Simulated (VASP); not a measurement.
**GaAs in VASP: one cell, several levels of theory**

Aim: gap, levels, forces and stress of GaAs (rocksalt), strained and with displaced atoms at fixed geometry. Runs: PBE, r2SCAN. The results are then set beside those of the unnamed code for the same cell. This is a trial cell built on a prototype, not taken from a measured structure, and it needn't be the compound's ground state.

Program: VASP 6.6.1. PAW datasets, plane waves. No spin polarisation. The prototype was imposed, so other structures may be more stable.

## (1) The cell

Space group P1 (No. 1), triclinic; a = 3.764 Å, b = 3.799 Å, c = 3.812 Å, α = 118.8°, β = 118.2°, γ = 91.8° in the conventional setting, 19.83 Å³ an atom. Ga has 6 As at 2.59–2.81 Å; As has 6 Ga at 2.59–2.81 Å.

Structure file:

```
CELL_PARAMETERS angstrom
-0.01950 2.62300 2.76640
2.70890 -0.02070 2.76760
2.70330 2.61850 -0.01510
ATOMIC_POSITIONS crystal
Ga 0.00270 0.98740 0.01200
As 0.50350 0.49980 0.49390
```

## (2) PBE

INCAR

```
ENCUT = 520.000000
SIGMA = 0.020000
EDIFF = 1.00e-07
GGA = PE
PREC = Accurate
IBRION = -1
ISIF = 2
ISMEAR = -1
NBANDS = 16
NELM = 120
NSW = 0
LASPH = .TRUE.
LCHARG = .FALSE.
LWAVE = .FALSE.
LREAL = .FALSE.
```

KPOINTS

```
KPOINTS created by Atomic Simulation Environment
0
Gamma
6 6 6
0 0 0
```

POSCAR

```
Ga As
 1.0000000000000000
    -0.0195000000000000    2.6230000000000002    2.7664000000000000
     2.7088999999999999   -0.0207000000000000    2.7675999999999998
     2.7033000000000000    2.6185000000000000   -0.0151000000000000
 Ga  As
   1   1
Cartesian
  2.7071548100000000  0.0180649200000000  2.7400163200000001
  2.6792498400000002  2.6036117900000000  2.7686709899999999
```

Potentials: the recommended PBE PAW datasets, 18 valence electrons in the neutral cell.

OSZICAR:

```text
N       E                     dE             d eps       ncg     rms          rms(c)
DAV:   1     0.803113022903E+02    0.80311E+02   -0.89251E+03  3712   0.163E+03
DAV:   2    -0.174974877113E+01   -0.82061E+02   -0.78382E+02  4104   0.313E+02
DAV:   3    -0.763010670871E+01   -0.58804E+01   -0.58476E+01  4312   0.632E+01
DAV:   4    -0.770704942053E+01   -0.76943E-01   -0.76922E-01  4408   0.786E+00
DAV:   5    -0.770800586793E+01   -0.95645E-03   -0.95643E-03  4448   0.826E-01    0.223E+00
DAV:   6    -0.762194371031E+01    0.86062E-01   -0.15581E-01  4888   0.699E+00    0.129E+00
DAV:   7    -0.761753146632E+01    0.44122E-02   -0.29126E-02  5200   0.127E+00    0.486E-01
DAV:   8    -0.761812894069E+01   -0.59747E-03   -0.33423E-03  4432   0.686E-01    0.688E-02
DAV:   9    -0.761819033276E+01   -0.61392E-04   -0.31053E-04  4736   0.200E-01    0.432E-02
DAV:  10    -0.761818882135E+01    0.15114E-05   -0.11099E-05  4432   0.279E-02    0.281E-02
DAV:  11    -0.761819025848E+01   -0.14371E-05   -0.82129E-06  4416   0.213E-02    0.230E-03
DAV:  12    -0.761819034588E+01   -0.87404E-07   -0.20521E-07  4464   0.374E-03
   1 F= -.76181903E+01 E0= -.76168592E+01  d E =-.266230E-02
```

OUTCAR, selected sections:

```text
k-points           NKPTS =    112   k-points in BZ     NKDIM =    112   number of bands    NBANDS=     16

   NELECT =      18.0000    total number of electrons

   dimension x,y,z NGX =    28 NGY =   30 NGZ =   28
   dimension x,y,z NGXF=    56 NGYF=   60 NGZF=   56

  energy-cutoff  :      520.00
  volume of cell :       39.65
      direct lattice vectors                 reciprocal lattice vectors
    -0.019500000  2.623000000  2.766400000    -0.182762814  0.189721339  0.180305470
     2.708900000 -0.020700000  2.767600000     0.183690359 -0.188600478  0.180118932
     2.703300000  2.618500000 -0.015100000     0.184529025  0.190359708 -0.179191440

 k-points in reciprocal lattice and weights: KPOINTS created by Atomic Simulation Env
   0.00000000  0.00000000  0.00000000       0.005
   0.16666667 -0.00000000 -0.00000000       0.009
   0.33333333 -0.00000000 -0.00000000       0.009
   0.50000000 -0.00000000 -0.00000000       0.005
  -0.00000000  0.16666667  0.00000000       0.009
   0.16666667  0.16666667  0.00000000       0.009
   0.33333333  0.16666667 -0.00000000       0.009
   0.50000000  0.16666667  0.00000000       0.009
[... 104 more k-points ...]

 E-fermi :   5.2142

 k-point     1 :       0.0000    0.0000    0.0000
  band No.  band energies     occupation
      1      -9.6982      2.00000
      2      -9.6917      2.00000
      3      -9.6761      2.00000
      4      -9.6726      2.00000
      5      -9.6689      2.00000
      6      -7.8882      2.00000
      7       4.7870      2.00000
      8       4.8951      2.00000
      9       5.2155      0.96735
     10       5.4590      0.00001
     11      11.7691      0.00000
     12      12.0896      0.00000
     13      12.3878      0.00000
     14      12.5650      0.00000
     15      12.7737      0.00000
     16      13.6670      0.00000

 k-point     2 :       0.1667   -0.0000   -0.0000
  band No.  band energies     occupation
      1      -9.7044      2.00000
      2      -9.6970      2.00000
      3      -9.6732      2.00000
      4      -9.6673      2.00000
      5      -9.6651      2.00000
      6      -7.5312      2.00000
      7       1.9523      2.00000
      8       5.0602      1.99909
      9       5.2798      0.07244
     10       7.1760      0.00000
     11      10.2045      0.00000
     12      10.7897      0.00000
     13      11.6398      0.00000
     14      12.8563      0.00000
     15      13.2364      0.00000
     16      13.4501      0.00000

 k-point     3 :       0.3333   -0.0000   -0.0000
  band No.  band energies     occupation
      1      -9.7190      2.00000
      2      -9.7097      2.00000
      3      -9.6757      2.00000
      4      -9.6529      2.00000
      5      -9.6509      2.00000
      6      -6.5435      2.00000
      7      -0.9064      2.00000
      8       5.1834      1.64677
      9       5.2885      0.04750
     10       7.7182      0.00000
     11       8.5894      0.00000
     12       9.0519      0.00000
     13      10.0476      0.00000
     14      14.5712      0.00000
     15      15.4455      0.00000
     16      15.6748      0.00000

 k-point     4 :       0.5000   -0.0000   -0.0000
  band No.  band energies     occupation
      1      -9.7268      2.00000
      2      -9.7163      2.00000
      3      -9.6777      2.00000
      4      -9.6463      2.00000
      5      -9.6422      2.00000
      6      -5.6832      2.00000
      7      -2.4303      2.00000
      8       5.2156      0.96415
      9       5.4797      0.00000
     10       7.5495      0.00000
     11       8.0569      0.00000
     12       8.4180      0.00000
     13       9.3414      0.00000
     14      17.1401      0.00000
     15      18.0706      0.00000
     16      18.6429      0.00000

 k-point     5 :      -0.0000    0.1667    0.0000
  band No.  band energies     occupation
      1      -9.7037      2.00000
      2      -9.6978      2.00000
      3      -9.6735      2.00000
      4      -9.6667      2.00000
      5      -9.6653      2.00000
      6      -7.5322      2.00000
      7       1.9442      2.00000
      8       5.1041      1.99188
      9       5.2466      0.32917
     10       7.1825      0.00000
     11      10.2023      0.00000
     12      10.7618      0.00000
     13      11.6603      0.00000
     14      12.8700      0.00000
     15      13.2182      0.00000
     16      13.4844      0.00000

[... the tables of k-points 6 to 112 left out ...]

  Total       -0.2589583      0.4154642     -0.3493929     -0.1764981     -0.0785799     -0.0688490
  in kB      -10.4638393     16.7878412    -14.1180678     -7.1318353     -3.1752115     -2.7820102
  external PRESSURE =      -2.5980220 kB  Pullay stress =       0.0000000 kB

 POSITION                                       TOTAL-FORCE (eV/Angst)
 -----------------------------------------------------------------------------------
      2.70715      0.01806      2.74002        -0.007816     -0.150923     -0.013138
      2.67925      2.60361      2.76867         0.007816      0.150923      0.013138
 -----------------------------------------------------------------------------------
    total drift:                                0.000199     -0.000408      0.000110

  FREE ENERGIE OF THE ION-ELECTRON SYSTEM (eV)
  ---------------------------------------------------
  free  energy   TOTEN  =        -7.6181903459 eV

  energy  without entropy=       -7.6155280425  energy(sigma->0) =       -7.61685919
```

With PBE the last filled band overlaps the next by 3.11 eV among the points of the k mesh, so there is no gap. Pressure: -0.26 GPa, and the largest force is 0.152 eV/Å, on atom 1 (Ga).

## (3) r2SCAN at this geometry

INCAR: that of step 2 with these lines changed.

```diff
@@ -3,3 +3,4 @@
 EDIFF = 1.00e-07
-GGA = PE
+ALGO = Normal
+METAGGA = R2SCAN
 PREC = Accurate
```

KPOINTS is that of step 2.

POSCAR is that of step 2.

OSZICAR:

```text
N       E                     dE             d eps       ncg     rms          rms(c)
DAV:   1     0.623804745851E+02    0.62380E+02   -0.92009E+03  3712   0.168E+03
DAV:   2    -0.219970422016E+02   -0.84378E+02   -0.80610E+02  4104   0.324E+02
DAV:   3    -0.281765893536E+02   -0.61795E+01   -0.61427E+01  4288   0.660E+01
DAV:   4    -0.282579660810E+02   -0.81377E-01   -0.81357E-01  4440   0.824E+00
DAV:   5    -0.282589455293E+02   -0.97945E-03   -0.97943E-03  4456   0.856E-01    0.251E+00
DAV:   6    -0.261968100693E+02    0.20621E+01   -0.51071E-01  4688   0.121E+01    0.150E+00
DAV:   7    -0.261963404562E+02    0.46961E-03   -0.77611E-02  4280   0.237E+00    0.725E-01
DAV:   8    -0.261994178894E+02   -0.30774E-02   -0.42441E-03  4640   0.594E-01    0.294E-01
DAV:   9    -0.262000554226E+02   -0.63753E-03   -0.74485E-04  5456   0.305E-01    0.447E-02
DAV:  10    -0.262000322574E+02    0.23165E-04   -0.10398E-04  4280   0.891E-02    0.169E-02
DAV:  11    -0.262000302595E+02    0.19979E-05   -0.16912E-05  4424   0.439E-02    0.738E-03
DAV:  12    -0.262000266484E+02    0.36111E-05   -0.16093E-06  4344   0.804E-03    0.135E-03
DAV:  13    -0.262000274534E+02   -0.80501E-06   -0.22759E-07  3688   0.661E-03    0.250E-04
DAV:  14    -0.262000275655E+02   -0.11206E-06   -0.12509E-08  2608   0.121E-03    0.855E-05
DAV:  15    -0.262000275288E+02    0.36686E-07   -0.27174E-09  2232   0.468E-04
   1 F= -.26200028E+02 E0= -.26198573E+02  d E =-.290925E-02
```

Parts of OUTCAR:

```text
k-points           NKPTS =    112   k-points in BZ     NKDIM =    112   number of bands    NBANDS=     16

   NELECT =      18.0000    total number of electrons

   dimension x,y,z NGX =    28 NGY =   30 NGZ =   28
   dimension x,y,z NGXF=    56 NGYF=   60 NGZF=   56

  energy-cutoff  :      520.00
  volume of cell :       39.65
      direct lattice vectors                 reciprocal lattice vectors
    -0.019500000  2.623000000  2.766400000    -0.182762814  0.189721339  0.180305470
     2.708900000 -0.020700000  2.767600000     0.183690359 -0.188600478  0.180118932
     2.703300000  2.618500000 -0.015100000     0.184529025  0.190359708 -0.179191440

 k-points in reciprocal lattice and weights: KPOINTS created by Atomic Simulation Env
   0.00000000  0.00000000  0.00000000       0.005
   0.16666667 -0.00000000 -0.00000000       0.009
   0.33333333 -0.00000000 -0.00000000       0.009
   0.50000000 -0.00000000 -0.00000000       0.005
  -0.00000000  0.16666667  0.00000000       0.009
   0.16666667  0.16666667  0.00000000       0.009
   0.33333333  0.16666667 -0.00000000       0.009
   0.50000000  0.16666667  0.00000000       0.009
[... 104 more k-points ...]

 E-fermi :   4.9957

 k-point     1 :       0.0000    0.0000    0.0000
  band No.  band energies     occupation
      1     -10.4078      2.00000
      2     -10.3998      2.00000
      3     -10.3767      2.00000
      4     -10.3734      2.00000
      5     -10.3696      2.00000
      6      -8.6220      2.00000
      7       4.5203      2.00000
      8       4.9692      1.58014
      9       5.0968      0.01271
     10       5.2257      0.00002
     11      12.0251      0.00000
     12      12.3692      0.00000
     13      12.6851      0.00000
     14      12.8676      0.00000
     15      13.0889      0.00000
     16      14.0239      0.00000

 k-point     2 :       0.1667   -0.0000   -0.0000
  band No.  band energies     occupation
      1     -10.4141      2.00000
      2     -10.4055      2.00000
      3     -10.3742      2.00000
      4     -10.3677      2.00000
      5     -10.3659      2.00000
      6      -8.2483      2.00000
      7       1.7318      2.00000
      8       4.8151      1.99976
      9       5.0454      0.15394
     10       7.3296      0.00000
     11      10.3687      0.00000
     12      10.9881      0.00000
     13      11.8997      0.00000
     14      13.2782      0.00000
     15      13.5684      0.00000
     16      13.7882      0.00000

 k-point     3 :       0.3333   -0.0000   -0.0000
  band No.  band energies     occupation
      1     -10.4297      2.00000
      2     -10.4190      2.00000
      3     -10.3766      2.00000
      4     -10.3538      2.00000
      5     -10.3512      2.00000
      6      -7.2148      2.00000
      7      -1.2818      2.00000
      8       4.9519      1.79871
      9       5.0642      0.06328
     10       7.9585      0.00000
     11       8.6527      0.00000
     12       9.1347      0.00000
     13      10.2984      0.00000
     14      15.1221      0.00000
     15      15.8718      0.00000
     16      16.1073      0.00000

 k-point     4 :       0.5000   -0.0000   -0.0000
  band No.  band energies     occupation
      1     -10.4380      2.00000
      2     -10.4260      2.00000
      3     -10.3786      2.00000
      4     -10.3472      2.00000
      5     -10.3425      2.00000
      6      -6.3167      2.00000
      7      -2.8806      2.00000
      8       4.9891      1.16409
      9       5.2649      0.00000
     10       7.6967      0.00000
     11       8.1277      0.00000
     12       8.5211      0.00000
     13       9.5905      0.00000
     14      17.8738      0.00000
     15      18.5645      0.00000
     16      19.1442      0.00000

 k-point     5 :      -0.0000    0.1667    0.0000
  band No.  band energies     occupation
      1     -10.4135      2.00000
      2     -10.4062      2.00000
      3     -10.3737      2.00000
      4     -10.3681      2.00000
      5     -10.3657      2.00000
      6      -8.2493      2.00000
      7       1.7225      2.00000
      8       4.8635      1.99731
      9       5.0099      0.66100
     10       7.3362      0.00000
     11      10.3661      0.00000
     12      10.9606      0.00000
     13      11.9182      0.00000
     14      13.2921      0.00000
     15      13.5518      0.00000
     16      13.8220      0.00000

[... the tables of k-points 6 to 112 left out ...]

  Total       -1.0625347     -0.2394525     -1.0819426     -0.1899278     -0.0780733     -0.1440555
  in kB      -42.9343003     -9.6756601    -43.7185223     -7.6744930     -3.1547425     -5.8209112
  external PRESSURE =     -32.1094942 kB  Pullay stress =       0.0000000 kB

 POSITION                                       TOTAL-FORCE (eV/Angst)
 -----------------------------------------------------------------------------------
      2.70715      0.01806      2.74002        -0.005088     -0.130193     -0.027398
      2.67925      2.60361      2.76867         0.005088      0.130193      0.027398
 -----------------------------------------------------------------------------------
    total drift:                               -0.010501      0.000059      0.003611

  FREE ENERGIE OF THE ION-ELECTRON SYSTEM (eV)
  ---------------------------------------------------
  free  energy   TOTEN  =       -26.2000275288 eV

  energy  without entropy=      -26.1971182747  energy(sigma->0) =      -26.19857290
```

At the r2SCAN level the bands overlap by 3.22 eV among the points of the k mesh: a metal. The pressure is -3.21 GPa, and the largest force is 0.133 eV/Å, on atom 1 (Ga).

## (4) Results

| level | gap (eV) | pressure (GPa) | largest force (eV/Å) | unnamed code: gap (eV) | unnamed code: pressure (GPa) | unnamed code: force (eV/Å) |
| --- | --- | --- | --- | --- | --- | --- |
| PBE | -3.11* | -0.26 | 0.152 | -3.10 | -0.41 | 0.149 |
| r2SCAN | -3.22* | -3.21 | 0.133 | -3.22 | -3.26 | 0.132 |

A negative gap is an overlap of bands. A star marks a gap among the mesh's points alone.

What this shows: No gap over 0.02 eV opens at any of these levels. At this one volume the pressure spans -3.2 GPa (r2SCAN) to -0.3 GPa (PBE): PBE wants the largest cell and r2SCAN the smallest. Forces up to 0.15 eV/Å (PBE) show atoms off their equilibrium places at that level; the least is 0.133 eV/Å (r2SCAN). The two codes have different PAW datasets and cutoffs. VASP's cell holds 18 valence electrons and the unnamed code's 28.
